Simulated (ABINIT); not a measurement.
**TePt in ABINIT: the effect of functional**

The system is TePt.

```xyz
2
Lattice="0.0000 3.2450 3.2450 3.2450 0.0000 3.2450 3.2450 3.2450 0.0000" Properties=species:S:1:pos:R:3 pbc="T T T"
Pt    0.0000    0.0000    0.0000
Te    1.6225    1.6225    1.6225
```

Measurements of this composition are mostly on another form, of space group No. 166.

Alike in all runs:

```yaml
Program: ABINIT 10.8.3 (patched build)
Task: band structure
Potentials_or_basis: JTH PAW PBE v2.0
Cutoff: 517 eV
k_mesh: 7 × 7 × 7
Occupations: fermi-dirac, width 0.05 eV
Spin: no spin polarisation
```

| functional | pressure (GPa) |
| --- | --- |
| LDA | -13.9 |
| PBEsol | -12.6 |
| BLYP | ? |
| AM05 | -12.1 |
| r2SCAN | -11.9 |
| SCAN | -14.2 |

Question: What does the run with functional BLYP give?

Answer: Pressure -6.6 GPa.

Caveats: the PAW data sets were made with another functional, which shifts forces and pressure a little.

Time and hardware: 6 timed runs behind this (inputs of 2 atoms) took 83 s to 5.3 min of wall time each (median 90 s), on one thread of Arm Neoverse V2. The hosts were shared, so the times are rough.
